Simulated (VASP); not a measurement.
# NbAs: thermal expansion

NbAs, I4_1md (no. 109), 160 atoms in the cell. PBE, molecular dynamics; PAW potentials Nb_pv, As (PBE set).

Ensemble: NpT; Forces from: machine-learned force field; Force field trained on: 32 atoms, 2x2x1 mesh; Temperatures (K): 175, 350, 525, 700.

## Input

INCAR.step1:
```
ML_LMLFF = True         
ML_MODE  = run          
IBRION   = 0              # ionic algorithm
ISYM     = 0            
ML_OUTBLOCK= 10           
TEBEG    = 175          
TEEND    = 175          
MDALGO   = 3            
ISIF     = 3              # what is computed and relaxed
LANGEVIN_GAMMA= 5 5          
LANGEVIN_GAMMA_L= 5            
PMASS    = 500          
NSW      = 15000          # ionic steps
POTIM    = 3.0            # step
RANDOM_SEED= 117629 0 0    
```

INCAR.step2, as INCAR.step1 but for:
```
- TEBEG = 175
- TEEND = 175
+ TEBEG = 350
+ TEEND = 350
```

INCAR.step3 to INCAR.step4 change the same tags again: TEBEG = 525, 700; TEEND = 525, 700.

KPOINTS:
```
k-points
0
Gamma
  1 1 1
```

POSCAR.step1:
```
NbAs
1.0
   13.8068000000      0.0000000000      0.0000000000
    0.0000000000     17.2585000000      0.0000000000
    0.0000000000      0.0000000000     11.6800000000
Nb As
80 80
Direct
    0.0000000000      0.1000000000      0.7500000000
    0.0000000000      0.3000000000      0.7500000000
    0.0000000000      0.5000000000      0.7500000000
    0.0000000000      0.7000000000      0.7500000000
    0.0000000000      0.9000000000      0.7500000000
    0.2500000000      0.1000000000      0.7500000000
    0.2500000000      0.3000000000      0.7500000000
    0.2500000000      0.5000000000      0.7500000000
    0.2500000000      0.7000000000      0.7500000000
    0.2500000000      0.9000000000      0.7500000000
    0.5000000000      0.1000000000      0.7500000000
    0.5000000000      0.3000000000      0.7500000000
    0.5000000000      0.5000000000      0.7500000000
    0.5000000000      0.7000000000      0.7500000000
    0.5000000000      0.9000000000      0.7500000000
    0.7500000000      0.1000000000      0.7500000000
    0.7500000000      0.3000000000      0.7500000000
    0.7500000000      0.5000000000      0.7500000000
    0.7500000000      0.7000000000      0.7500000000
    0.7500000000      0.9000000000      0.7500000000
    0.1250000000      0.1000000000      0.0000000000
    0.1250000000      0.3000000000      0.0000000000
    0.1250000000      0.5000000000      0.0000000000
    0.1250000000      0.7000000000      0.0000000000
    0.1250000000      0.9000000000      0.0000000000
    0.3750000000      0.1000000000      0.0000000000
    0.3750000000      0.3000000000      0.0000000000
    0.3750000000      0.5000000000      0.0000000000
    0.3750000000      0.7000000000      0.0000000000
    0.3750000000      0.9000000000      0.0000000000
    0.6250000000      0.1000000000      0.0000000000
    0.6250000000      0.3000000000      0.0000000000
    0.6250000000      0.5000000000      0.0000000000
    0.6250000000      0.7000000000      0.0000000000
    0.6250000000      0.9000000000      0.0000000000
    0.8750000000      0.1000000000      0.0000000000
    0.8750000000      0.3000000000      0.0000000000
    0.8750000000      0.5000000000      0.0000000000
    0.8750000000      0.7000000000      0.0000000000
    0.8750000000      0.9000000000      0.0000000000
    0.1250000000      0.0000000000      0.2500000000
    0.1250000000      0.2000000000      0.2500000000
    0.1250000000      0.4000000000      0.2500000000
    0.1250000000      0.6000000000      0.2500000000
    0.1250000000      0.8000000000      0.2500000000
    0.3750000000      0.0000000000      0.2500000000
    0.3750000000      0.2000000000      0.2500000000
    0.3750000000      0.4000000000      0.2500000000
    0.3750000000      0.6000000000      0.2500000000
    0.3750000000      0.8000000000      0.2500000000
    0.6250000000      0.0000000000      0.2500000000
    0.6250000000      0.2000000000      0.2500000000
    0.6250000000      0.4000000000      0.2500000000
    0.6250000000      0.6000000000      0.2500000000
    0.6250000000      0.8000000000      0.2500000000
    0.8750000000      0.0000000000      0.2500000000
    0.8750000000      0.2000000000      0.2500000000
    0.8750000000      0.4000000000      0.2500000000
    0.8750000000      0.6000000000      0.2500000000
    0.8750000000      0.8000000000      0.2500000000
    0.0000000000      0.0000000000      0.5000000000
    0.0000000000      0.2000000000      0.5000000000
    0.0000000000      0.4000000000      0.5000000000
    0.0000000000      0.6000000000      0.5000000000
    0.0000000000      0.8000000000      0.5000000000
    0.2500000000      0.0000000000      0.5000000000
    0.2500000000      0.2000000000      0.5000000000
    0.2500000000      0.4000000000      0.5000000000
    0.2500000000      0.6000000000      0.5000000000
[... 39 lines left out ...]
    0.2500000000      0.6000000000      0.9160000000
    0.2500000000      0.8000000000      0.9160000000
    0.5000000000      0.0000000000      0.9160000000
    0.5000000000      0.2000000000      0.9160000000
    0.5000000000      0.4000000000      0.9160000000
    0.5000000000      0.6000000000      0.9160000000
    0.5000000000      0.8000000000      0.9160000000
    0.7500000000      0.0000000000      0.9160000000
    0.7500000000      0.2000000000      0.9160000000
    0.7500000000      0.4000000000      0.9160000000
    0.7500000000      0.6000000000      0.9160000000
    0.7500000000      0.8000000000      0.9160000000
    0.1250000000      0.0000000000      0.6660000000
    0.1250000000      0.2000000000      0.6660000000
    0.1250000000      0.4000000000      0.6660000000
    0.1250000000      0.6000000000      0.6660000000
    0.1250000000      0.8000000000      0.6660000000
    0.3750000000      0.0000000000      0.6660000000
    0.3750000000      0.2000000000      0.6660000000
    0.3750000000      0.4000000000      0.6660000000
    0.3750000000      0.6000000000      0.6660000000
    0.3750000000      0.8000000000      0.6660000000
    0.6250000000      0.0000000000      0.6660000000
    0.6250000000      0.2000000000      0.6660000000
    0.6250000000      0.4000000000      0.6660000000
    0.6250000000      0.6000000000      0.6660000000
    0.6250000000      0.8000000000      0.6660000000
    0.8750000000      0.0000000000      0.6660000000
    0.8750000000      0.2000000000      0.6660000000
    0.8750000000      0.4000000000      0.6660000000
    0.8750000000      0.6000000000      0.6660000000
    0.8750000000      0.8000000000      0.6660000000
    0.1250000000      0.1000000000      0.4160000000
    0.1250000000      0.3000000000      0.4160000000
    0.1250000000      0.5000000000      0.4160000000
    0.1250000000      0.7000000000      0.4160000000
    0.1250000000      0.9000000000      0.4160000000
    0.3750000000      0.1000000000      0.4160000000
    0.3750000000      0.3000000000      0.4160000000
    0.3750000000      0.5000000000      0.4160000000
    0.3750000000      0.7000000000      0.4160000000
    0.3750000000      0.9000000000      0.4160000000
    0.6250000000      0.1000000000      0.4160000000
    0.6250000000      0.3000000000      0.4160000000
    0.6250000000      0.5000000000      0.4160000000
    0.6250000000      0.7000000000      0.4160000000
    0.6250000000      0.9000000000      0.4160000000
    0.8750000000      0.1000000000      0.4160000000
    0.8750000000      0.3000000000      0.4160000000
    0.8750000000      0.5000000000      0.4160000000
    0.8750000000      0.7000000000      0.4160000000
    0.8750000000      0.9000000000      0.4160000000
```

Commands (each step's output is kept before the next begins):
```
cat potpaw_PBE.64/Nb_pv/POTCAR potpaw_PBE.64/As/POTCAR > POTCAR
cp ../ML_FF ML_FF
cp INCAR.step1 INCAR
cp POSCAR.step1 POSCAR
mpirun -np 8 vasp_std > vasp.out
cp CONTCAR POSCAR
cp ../ML_FF ML_FF
cp INCAR.step2 INCAR
mpirun -np 8 vasp_std > vasp.out
cp CONTCAR POSCAR
cp ../ML_FF ML_FF
cp INCAR.step3 INCAR
mpirun -np 8 vasp_std > vasp.out
cp CONTCAR POSCAR
cp ../ML_FF ML_FF
cp INCAR.step4 INCAR
mpirun -np 8 vasp_std > vasp.out
```

## Result

- Volume expansion (1/K): 0.0000244
- Heat capacity at constant pressure (kB/atom): 3.11
- Force error on the training data (eV/Å): 0.023
- Energy error on the training data (eV/atom): 0.0003

Averages by temperature:

| Temperature (K) | Volume (Å³/atom) | ± (Å³/atom) | Enthalpy less the first (meV/atom) | Mean square amplitude (Å²) | State |
|---|---|---|---|---|---|
| 175 | 17.825 | 0.001 | 0.0 | 0.0051 | solid |
| 350 | 17.901 | 0.001 | 46.3 | 0.0105 | solid |
| 525 | 17.977 | 0.001 | 93.1 | 0.0162 | solid |
| 700 | 18.055 | 0.002 | 140.6 | 0.0221 | solid |

REPORT:
```
MDALGO =   3
        LANGEVIN_GAMMA =     5.000    5.000
      LANGEVIN_GAMMA_L =     5.000
               SCALING =       0
                 CNEXP =     9.000   14.000
                 PMASS =   500.00000
   LATTICE_CONSTRAINTS =   T T T (X,Y,Z) = 9 degree(s) of freedom
           RANDOM_SEED =            117629                0                0

   original number of atomic DOF:        480
   number of independent constraints:      0
   number of active DOF:                 480

  Atomic velocities initialized by STEP_tb

  Lattice velocities initialized by STEP_tb

========================================
         MD step No.      10
========================================

   p_b>      0.000     -2.562      4.681      2.119

   t_b>    700.000    591.900    454.387    589.369

  >Energies
                    E_tot             E_pot             E_kin               EPS                ES
   e_b>   -0.12669969E+04   -0.12794146E+04    0.12417707E+02    0.00000000E+00    0.00000000E+00

           RANDOM_SEED =            117629            10758                0

[... steps left out ...]

========================================
         MD step No.   15000
========================================

   p_b>      0.000     -6.595      5.394     -1.201

   t_b>    700.000    705.834    691.842    705.576

  >Energies
                    E_tot             E_pot             E_kin               EPS                ES
   e_b>   -0.12637115E+04   -0.12785776E+04    0.14866149E+02    0.00000000E+00    0.00000000E+00

           RANDOM_SEED =            117629           670978               14
```

REPORT.step1:
```
MDALGO =   3
        LANGEVIN_GAMMA =     5.000    5.000
      LANGEVIN_GAMMA_L =     5.000
               SCALING =       0
                 CNEXP =     9.000   14.000
                 PMASS =   500.00000
   LATTICE_CONSTRAINTS =   T T T (X,Y,Z) = 9 degree(s) of freedom
           RANDOM_SEED =            117629                0                0

   original number of atomic DOF:        480
   number of independent constraints:      0
   number of active DOF:                 480

  Atomic velocities initialized by STEP_tb

  Lattice velocities initialized by STEP_tb

========================================
         MD step No.      10
========================================

   p_b>      0.000     26.233      0.610     26.843

   t_b>    175.000     70.509   1184.149     91.006

  >Energies
                    E_tot             E_pot             E_kin               EPS                ES
   e_b>   -0.12875963E+04   -0.12895137E+04    0.19174484E+01    0.00000000E+00    0.00000000E+00

           RANDOM_SEED =            117629            10758                0

[... steps left out ...]

========================================
         MD step No.   15000
========================================

   p_b>      0.000     -1.287      1.412      0.125

   t_b>    175.000    181.334    162.250    180.983

  >Energies
                    E_tot             E_pot             E_kin               EPS                ES
   e_b>   -0.12850672E+04   -0.12888804E+04    0.38132143E+01    0.00000000E+00    0.00000000E+00

           RANDOM_SEED =            117629           670978               14
```

REPORT.step2:
```
MDALGO =   3
        LANGEVIN_GAMMA =     5.000    5.000
      LANGEVIN_GAMMA_L =     5.000
               SCALING =       0
                 CNEXP =     9.000   14.000
                 PMASS =   500.00000
   LATTICE_CONSTRAINTS =   T T T (X,Y,Z) = 9 degree(s) of freedom
           RANDOM_SEED =            117629                0                0

   original number of atomic DOF:        480
   number of independent constraints:      0
   number of active DOF:                 480

  Atomic velocities initialized by STEP_tb

  Lattice velocities initialized by STEP_tb

========================================
         MD step No.      10
========================================

   p_b>      0.000      0.704      1.968      2.672

   t_b>    350.000    243.014    219.619    242.583

  >Energies
                    E_tot             E_pot             E_kin               EPS                ES
   e_b>   -0.12812468E+04   -0.12863579E+04    0.51111101E+01    0.00000000E+00    0.00000000E+00

           RANDOM_SEED =            117629            10758                0

[... steps left out ...]

========================================
         MD step No.   15000
========================================

   p_b>      0.000     -2.874      2.792     -0.083

   t_b>    350.000    360.796    333.224    360.289

  >Energies
                    E_tot             E_pot             E_kin               EPS                ES
   e_b>   -0.12778673E+04   -0.12854584E+04    0.75911114E+01    0.00000000E+00    0.00000000E+00

           RANDOM_SEED =            117629           670978               14
```

REPORT.step3:
```
MDALGO =   3
        LANGEVIN_GAMMA =     5.000    5.000
      LANGEVIN_GAMMA_L =     5.000
               SCALING =       0
                 CNEXP =     9.000   14.000
                 PMASS =   500.00000
   LATTICE_CONSTRAINTS =   T T T (X,Y,Z) = 9 degree(s) of freedom
           RANDOM_SEED =            117629                0                0

   original number of atomic DOF:        480
   number of independent constraints:      0
   number of active DOF:                 480

  Atomic velocities initialized by STEP_tb

  Lattice velocities initialized by STEP_tb

========================================
         MD step No.      10
========================================

   p_b>      0.000     -0.997      3.335      2.339

   t_b>    525.000    418.013    331.653    416.424

  >Energies
                    E_tot             E_pot             E_kin               EPS                ES
   e_b>   -0.12741264E+04   -0.12829002E+04    0.87738473E+01    0.00000000E+00    0.00000000E+00

           RANDOM_SEED =            117629            10758                0

[... steps left out ...]

========================================
         MD step No.   15000
========================================

   p_b>      0.000     -4.679      4.122     -0.558

   t_b>    525.000    536.183    511.642    535.731

  >Energies
                    E_tot             E_pot             E_kin               EPS                ES
   e_b>   -0.12707645E+04   -0.12820521E+04    0.11287592E+02    0.00000000E+00    0.00000000E+00

           RANDOM_SEED =            117629           670978               14
```

OSZICAR:
```
10 T=   589. E= -.12669969E+04 F= -.12794146E+04 E0= -.12794146E+04  EK= 0.12418E+02 SP= 0.00E+00 SK= 0.00E+00
     20 T=   584. E= -.12665218E+04 F= -.12788322E+04 E0= -.12788322E+04  EK= 0.12310E+02 SP= 0.00E+00 SK= 0.00E+00
     30 T=   622. E= -.12659050E+04 F= -.12790149E+04 E0= -.12790149E+04  EK= 0.13110E+02 SP= 0.00E+00 SK= 0.00E+00
     40 T=   653. E= -.12657489E+04 F= -.12795108E+04 E0= -.12795108E+04  EK= 0.13762E+02 SP= 0.00E+00 SK= 0.00E+00
     50 T=   592. E= -.12653546E+04 F= -.12778191E+04 E0= -.12778191E+04  EK= 0.12464E+02 SP= 0.00E+00 SK= 0.00E+00
     60 T=   702. E= -.12645756E+04 F= -.12793615E+04 E0= -.12793615E+04  EK= 0.14786E+02 SP= 0.00E+00 SK= 0.00E+00
     70 T=   620. E= -.12644913E+04 F= -.12775545E+04 E0= -.12775545E+04  EK= 0.13063E+02 SP= 0.00E+00 SK= 0.00E+00
     80 T=   634. E= -.12643896E+04 F= -.12777431E+04 E0= -.12777431E+04  EK= 0.13353E+02 SP= 0.00E+00 SK= 0.00E+00
     90 T=   618. E= -.12649178E+04 F= -.12779487E+04 E0= -.12779487E+04  EK= 0.13031E+02 SP= 0.00E+00 SK= 0.00E+00
    100 T=   671. E= -.12641173E+04 F= -.12782603E+04 E0= -.12782603E+04  EK= 0.14143E+02 SP= 0.00E+00 SK= 0.00E+00
[... left out ...]
  12690 T=   684. E= -.12621038E+04 F= -.12765224E+04 E0= -.12765224E+04  EK= 0.14419E+02 SP= 0.00E+00 SK= 0.00E+00
  13080 T=   664. E= -.12647977E+04 F= -.12787938E+04 E0= -.12787938E+04  EK= 0.13996E+02 SP= 0.00E+00 SK= 0.00E+00
  13460 T=   772. E= -.12601412E+04 F= -.12763968E+04 E0= -.12763968E+04  EK= 0.16256E+02 SP= 0.00E+00 SK= 0.00E+00
  13850 T=   667. E= -.12626169E+04 F= -.12766653E+04 E0= -.12766653E+04  EK= 0.14048E+02 SP= 0.00E+00 SK= 0.00E+00
  14230 T=   679. E= -.12631549E+04 F= -.12774577E+04 E0= -.12774577E+04  EK= 0.14303E+02 SP= 0.00E+00 SK= 0.00E+00
  14620 T=   806. E= -.12604763E+04 F= -.12774664E+04 E0= -.12774664E+04  EK= 0.16990E+02 SP= 0.00E+00 SK= 0.00E+00
  15000 T=   706. E= -.12637115E+04 F= -.12785776E+04 E0= -.12785776E+04  EK= 0.14866E+02 SP= 0.00E+00 SK= 0.00E+00
```

OSZICAR.step1:
```
10 T=    91. E= -.12875963E+04 F= -.12895137E+04 E0= -.12895137E+04  EK= 0.19174E+01 SP= 0.00E+00 SK= 0.00E+00
     20 T=   124. E= -.12873943E+04 F= -.12900113E+04 E0= -.12900113E+04  EK= 0.26169E+01 SP= 0.00E+00 SK= 0.00E+00
     30 T=   122. E= -.12870145E+04 F= -.12895948E+04 E0= -.12895948E+04  EK= 0.25803E+01 SP= 0.00E+00 SK= 0.00E+00
     40 T=   134. E= -.12867630E+04 F= -.12895881E+04 E0= -.12895881E+04  EK= 0.28251E+01 SP= 0.00E+00 SK= 0.00E+00
     50 T=   136. E= -.12865925E+04 F= -.12894544E+04 E0= -.12894544E+04  EK= 0.28619E+01 SP= 0.00E+00 SK= 0.00E+00
     60 T=   149. E= -.12862762E+04 F= -.12894198E+04 E0= -.12894198E+04  EK= 0.31436E+01 SP= 0.00E+00 SK= 0.00E+00
     70 T=   146. E= -.12861865E+04 F= -.12892534E+04 E0= -.12892534E+04  EK= 0.30669E+01 SP= 0.00E+00 SK= 0.00E+00
     80 T=   150. E= -.12859279E+04 F= -.12890822E+04 E0= -.12890822E+04  EK= 0.31542E+01 SP= 0.00E+00 SK= 0.00E+00
     90 T=   161. E= -.12859158E+04 F= -.12892992E+04 E0= -.12892992E+04  EK= 0.33833E+01 SP= 0.00E+00 SK= 0.00E+00
    100 T=   148. E= -.12857402E+04 F= -.12888484E+04 E0= -.12888484E+04  EK= 0.31082E+01 SP= 0.00E+00 SK= 0.00E+00
[... left out ...]
  12690 T=   172. E= -.12849791E+04 F= -.12886067E+04 E0= -.12886067E+04  EK= 0.36276E+01 SP= 0.00E+00 SK= 0.00E+00
  13080 T=   168. E= -.12854284E+04 F= -.12889623E+04 E0= -.12889623E+04  EK= 0.35338E+01 SP= 0.00E+00 SK= 0.00E+00
  13460 T=   185. E= -.12848191E+04 F= -.12887181E+04 E0= -.12887181E+04  EK= 0.38990E+01 SP= 0.00E+00 SK= 0.00E+00
  13850 T=   168. E= -.12848485E+04 F= -.12883883E+04 E0= -.12883883E+04  EK= 0.35398E+01 SP= 0.00E+00 SK= 0.00E+00
  14230 T=   178. E= -.12848717E+04 F= -.12886279E+04 E0= -.12886279E+04  EK= 0.37562E+01 SP= 0.00E+00 SK= 0.00E+00
  14620 T=   205. E= -.12844619E+04 F= -.12887816E+04 E0= -.12887816E+04  EK= 0.43197E+01 SP= 0.00E+00 SK= 0.00E+00
  15000 T=   181. E= -.12850672E+04 F= -.12888804E+04 E0= -.12888804E+04  EK= 0.38132E+01 SP= 0.00E+00 SK= 0.00E+00
```

OSZICAR.step2:
```
10 T=   243. E= -.12812468E+04 F= -.12863579E+04 E0= -.12863579E+04  EK= 0.51111E+01 SP= 0.00E+00 SK= 0.00E+00
     20 T=   264. E= -.12807431E+04 F= -.12863095E+04 E0= -.12863095E+04  EK= 0.55664E+01 SP= 0.00E+00 SK= 0.00E+00
     30 T=   288. E= -.12802868E+04 F= -.12863528E+04 E0= -.12863528E+04  EK= 0.60660E+01 SP= 0.00E+00 SK= 0.00E+00
     40 T=   309. E= -.12800069E+04 F= -.12865122E+04 E0= -.12865122E+04  EK= 0.65053E+01 SP= 0.00E+00 SK= 0.00E+00
     50 T=   280. E= -.12796764E+04 F= -.12855761E+04 E0= -.12855761E+04  EK= 0.58998E+01 SP= 0.00E+00 SK= 0.00E+00
     60 T=   334. E= -.12791807E+04 F= -.12862088E+04 E0= -.12862088E+04  EK= 0.70281E+01 SP= 0.00E+00 SK= 0.00E+00
     70 T=   304. E= -.12790428E+04 F= -.12854504E+04 E0= -.12854504E+04  EK= 0.64077E+01 SP= 0.00E+00 SK= 0.00E+00
     80 T=   308. E= -.12788559E+04 F= -.12853448E+04 E0= -.12853448E+04  EK= 0.64889E+01 SP= 0.00E+00 SK= 0.00E+00
     90 T=   313. E= -.12790103E+04 F= -.12856041E+04 E0= -.12856041E+04  EK= 0.65938E+01 SP= 0.00E+00 SK= 0.00E+00
    100 T=   324. E= -.12785982E+04 F= -.12854279E+04 E0= -.12854279E+04  EK= 0.68298E+01 SP= 0.00E+00 SK= 0.00E+00
[... left out ...]
  12690 T=   343. E= -.12775219E+04 F= -.12847413E+04 E0= -.12847413E+04  EK= 0.72195E+01 SP= 0.00E+00 SK= 0.00E+00
  13080 T=   330. E= -.12786157E+04 F= -.12855751E+04 E0= -.12855751E+04  EK= 0.69593E+01 SP= 0.00E+00 SK= 0.00E+00
  13460 T=   376. E= -.12769710E+04 F= -.12848881E+04 E0= -.12848881E+04  EK= 0.79170E+01 SP= 0.00E+00 SK= 0.00E+00
  13850 T=   333. E= -.12773837E+04 F= -.12844058E+04 E0= -.12844058E+04  EK= 0.70220E+01 SP= 0.00E+00 SK= 0.00E+00
  14230 T=   352. E= -.12774974E+04 F= -.12849066E+04 E0= -.12849066E+04  EK= 0.74092E+01 SP= 0.00E+00 SK= 0.00E+00
  14620 T=   410. E= -.12765129E+04 F= -.12851577E+04 E0= -.12851577E+04  EK= 0.86448E+01 SP= 0.00E+00 SK= 0.00E+00
  15000 T=   360. E= -.12778673E+04 F= -.12854584E+04 E0= -.12854584E+04  EK= 0.75911E+01 SP= 0.00E+00 SK= 0.00E+00
```

OSZICAR.step3:
```
10 T=   416. E= -.12741264E+04 F= -.12829002E+04 E0= -.12829002E+04  EK= 0.87738E+01 SP= 0.00E+00 SK= 0.00E+00
     20 T=   425. E= -.12736389E+04 F= -.12825880E+04 E0= -.12825880E+04  EK= 0.89492E+01 SP= 0.00E+00 SK= 0.00E+00
     30 T=   457. E= -.12731043E+04 F= -.12827288E+04 E0= -.12827288E+04  EK= 0.96245E+01 SP= 0.00E+00 SK= 0.00E+00
     40 T=   482. E= -.12728866E+04 F= -.12830422E+04 E0= -.12830422E+04  EK= 0.10156E+02 SP= 0.00E+00 SK= 0.00E+00
     50 T=   435. E= -.12724996E+04 F= -.12816665E+04 E0= -.12816665E+04  EK= 0.91669E+01 SP= 0.00E+00 SK= 0.00E+00
     60 T=   520. E= -.12718790E+04 F= -.12828392E+04 E0= -.12828392E+04  EK= 0.10960E+02 SP= 0.00E+00 SK= 0.00E+00
     70 T=   463. E= -.12717600E+04 F= -.12815192E+04 E0= -.12815192E+04  EK= 0.97592E+01 SP= 0.00E+00 SK= 0.00E+00
     80 T=   472. E= -.12716164E+04 F= -.12815535E+04 E0= -.12815535E+04  EK= 0.99371E+01 SP= 0.00E+00 SK= 0.00E+00
     90 T=   469. E= -.12719571E+04 F= -.12818291E+04 E0= -.12818291E+04  EK= 0.98720E+01 SP= 0.00E+00 SK= 0.00E+00
    100 T=   499. E= -.12713536E+04 F= -.12818708E+04 E0= -.12818708E+04  EK= 0.10517E+02 SP= 0.00E+00 SK= 0.00E+00
[... left out ...]
  12690 T=   512. E= -.12699159E+04 F= -.12807015E+04 E0= -.12807015E+04  EK= 0.10786E+02 SP= 0.00E+00 SK= 0.00E+00
  13080 T=   494. E= -.12717907E+04 F= -.12822042E+04 E0= -.12822042E+04  EK= 0.10414E+02 SP= 0.00E+00 SK= 0.00E+00
  13460 T=   572. E= -.12687430E+04 F= -.12808025E+04 E0= -.12808025E+04  EK= 0.12059E+02 SP= 0.00E+00 SK= 0.00E+00
  13850 T=   499. E= -.12699744E+04 F= -.12804925E+04 E0= -.12804925E+04  EK= 0.10518E+02 SP= 0.00E+00 SK= 0.00E+00
  14230 T=   519. E= -.12702624E+04 F= -.12811990E+04 E0= -.12811990E+04  EK= 0.10937E+02 SP= 0.00E+00 SK= 0.00E+00
  14620 T=   612. E= -.12685186E+04 F= -.12814113E+04 E0= -.12814113E+04  EK= 0.12893E+02 SP= 0.00E+00 SK= 0.00E+00
  15000 T=   536. E= -.12707645E+04 F= -.12820521E+04 E0= -.12820521E+04  EK= 0.11288E+02 SP= 0.00E+00 SK= 0.00E+00
```

Limits: the forces come from a machine-learned force field (ML_FF) trained on 32 atoms, 2x2x1 mesh in a run that isn't shown, not from a calculation at each step; the nuclei move classically: heat capacities belong near 3 kB/atom at any temperature, so values far from it show a badly sampled run, and the expansion is too large well below the Debye temperature; under about 210 K real nuclei are frozen more than here, so expansion and heat capacity are smaller there.

VASP 6.6.1 took 215 s on 8 cores (Intel Xeon 6975P-C (Granite Rapids)), a shared host.
